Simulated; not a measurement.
As started on a F site in rocksalt NaF, 64 atoms, charge 0

All numbers come from an electronic-structure code (PAW, plane waves, no spin–orbit coupling) at the single k point (¼, ¼, ¼) without its symmetry partners. The atoms were relaxed with PBEsol in a fixed cell; other functionals are single points on those atoms unless said otherwise. The valence top and gap of the host come from its small cell on a dense mesh, with the band extrema sought between the mesh points, lined up by the mean potential, PBEsol gap 6.20 eV, HSE06 gap 8.50 eV.

Relaxed structure:

```
CELL_PARAMETERS angstrom
9.26000 0.00000 0.00000
0.00000 9.26000 0.00000
0.00000 0.00000 9.26000
ATOMIC_POSITIONS crystal
F 0.25039 0.00015 0.00042
F 0.25042 0.00067 0.50037
F 0.25061 0.50025 0.00046
F 0.75041 0.00005 0.00032
F 0.75042 0.00009 0.50029
F 0.75049 0.50006 0.00030
F 0.75067 0.50018 0.50049
F 0.00134 0.25107 0.00032
F 0.00004 0.25006 0.50033
F 0.99971 0.75076 0.00305
F 0.98981 0.76063 0.50216
F 0.50118 0.24938 0.99755
F 0.51096 0.23973 0.49842
F 0.49958 0.74918 0.00033
F 0.50082 0.75045 0.50031
F 0.00134 0.00002 0.25131
F 0.99972 0.00281 0.75107
F 0.00021 0.50000 0.25030
F 0.98994 0.50181 0.76076
F 0.50111 0.99730 0.24961
F 0.49946 0.00011 0.74938
F 0.51106 0.49802 0.23975
F 0.50067 0.49988 0.75041
F 0.25227 0.23966 0.23981
F 0.25032 0.25012 0.75060
F 0.25032 0.75047 0.25021
F 0.24840 0.76093 0.76115
F 0.75317 0.24943 0.24976
F 0.75042 0.25109 0.74948
F 0.75042 0.74907 0.25132
F 0.74771 0.75077 0.75113
As 0.25091 0.50105 0.50046
Na 0.99963 0.00090 0.00129
Na 0.99537 0.00385 0.50109
Na 0.99538 0.50087 0.00400
Na 0.97288 0.50794 0.50841
Na 0.50121 0.99917 0.99932
Na 0.50533 0.99655 0.49962
Na 0.50538 0.49950 0.99666
Na 0.52860 0.49132 0.49166
Na 0.25113 0.24508 0.99668
Na 0.25852 0.22282 0.49224
Na 0.24982 0.75511 0.00410
Na 0.24188 0.77866 0.50869
Na 0.75129 0.24922 0.99949
Na 0.75406 0.24500 0.49976
Na 0.74952 0.75082 0.00122
Na 0.74678 0.75513 0.50110
Na 0.25114 0.99666 0.24539
Na 0.24970 0.00388 0.75545
Na 0.25843 0.49138 0.22251
Na 0.24197 0.50813 0.77836
Na 0.75131 0.99907 0.24957
Na 0.74946 0.00093 0.75120
Na 0.75415 0.49946 0.24518
Na 0.74685 0.50087 0.75536
Na 0.00395 0.25102 0.25137
Na 0.00144 0.25355 0.74929
Na 0.00152 0.74893 0.25394
Na 0.99897 0.75156 0.75180
Na 0.50195 0.24831 0.24868
Na 0.49929 0.25119 0.74680
Na 0.49912 0.74636 0.25149
Na 0.49658 0.74876 0.74907
```

Chemical potentials μ are those of reference phases of the elements at zero temperature by the same functional (the usual solids, diamond for C, grey Sn, and the molecules H2, N2, O2, F2, Cl2, Br2 and S8).

```csv
functional,E(defect) − E(host) − Σ nμ + q·E_VBM (eV),monopole (eV),alignment (eV),formation energy at E_F = VBM (eV),moment (μB),"wall time, shared host"
PBEsol,9.61,0.00,0.00,9.61,2.0,7.1 s on NVIDIA GB200 (relaxation)
HSE06,9.66,0.00,0.00,9.66,2.0,20 s on NVIDIA GB200
```

HSE06 one-electron levels near the gap (the ten most localised at most), from the host's valence top:

```csv
level (eV),spin,filling,atoms sharing it,element of the atom with most weight
0.01,up,1.00,15.4,F
0.03,up,1.00,15.9,F
0.04,down,1.00,18.7,F
0.06,up,1.00,20.9,spread
3.53,up,1.00,2.2,As
3.54,up,1.00,2.2,As
4.27,up,1.00,2.4,As
4.85,down,1.00,2.4,As
6.70,down,0.00,2.5,As
6.71,down,0.00,2.5,As
```

PBEsol tends to spread a hole over several anions where a hybrid would trap it on one, and single points on PBEsol atoms lack that distortion.

All elements are taken at their own reference at once; growth conditions shift these energies, within the limits that competing phases set.

One k point and a cell of this size can leave errors of several tenths of an eV in such numbers.
